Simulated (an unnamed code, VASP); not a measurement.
## Cr in VASP and in the unnamed code

INCAR

```
SYSTEM = Cr
ALGO = Normal ; EDIFF = 1E-7
ENCUT = 520 ; GGA = RP
ISIF = 2 ; ISMEAR = -1
LASPH = .True. ; LCHARG = .True.
LELF = .True. ; LREAL = .False.
LVHAR = .True. ; LWAVE = .False.
NBANDS = 19 ; NELM = 80
PREC = Accurate ; SIGMA = 0.1
```

The input KPOINTS:

```
k-points
0
Gamma
  16 16 8
  0 0 0
```

The input POSCAR:

```
Cr
1.0
    2.5720468050      0.0000000000      0.0000000000
   -1.2860234025      2.2274578729      0.0000000000
    0.0000000000      0.0000000000      4.5945910704
Cr
2
Direct
    0.3333333333      0.6666666667      0.2500000000
    0.6666666667      0.3333333333      0.7500000000
```

Input for the unnamed code:

```yaml
crystal:
  lattice:
    - [2.572046805, 0.0, 0.0]
    - [-1.2860234025, 2.2274578729, 0.0]
    - [0.0, 0.0, 4.5945910704]
  atoms:
    - { symbol: Cr, position: [0.3333333333, 0.6666666667, 0.25] }
    - { symbol: Cr, position: [0.6666666667, 0.3333333333, 0.75] }
hamiltonian:
  xc: rpbe
  pseudopotentials:
    kind: paw
    paw:
      Cr: "pseudopotentials/Cr.paw"
basis:
  ecutwfc: 420
  fft_grid_basis: typed
kpoints:
  mp_grid: { grid: [16, 16, 8], shift: [0, 0, 0] }
magnetization:
  spin_polarized: false
scf:
  occupations: { method: fermi_dirac, width: 0.1 }
  lower_state_search: "off"
output:
  stress: true
```

Alike in both runs: task single point; functional RPBE; k mesh 16 × 16 × 8; occupations fermi-dirac, width 0.1 eV; no spin polarisation.

```csv
,VASP,unnamed code
version,VASP 6.6.1,unnamed code
potentials or method,"VASP PAW PBE potentials, release 64 (Cr_pv)","plane waves (420 eV) with PAW, scalar-relativistic"
plane-wave cutoff (eV),520,420
valence electrons in the cell,24,28
```

|  | VASP | unnamed code | unnamed code less VASP |
| --- | --- | --- | --- |
| pressure (GPa) | -14.6 | -14.4 | +0.22 |
| largest component of the traceless stress (GPa) | 1.09 | 1.02 | -0.072 |

The two sets of potentials don't hold the same shells in valence.

Caveats: the PAW data sets were made with another functional, which shifts forces and pressure a little (VASP); the run has no spin polarisation. Spin polarisation is off, so any magnetic state and its effect on volume and gap are missing.

Cost of the runs:

- unnamed code: 1.8 s of wall time on 2 threads of an Arm Neoverse V2.

Each time is that of a single run on a host shared with other jobs, which can slow it. A run may also have computed things that aren't shown. The unnamed code was a development build.
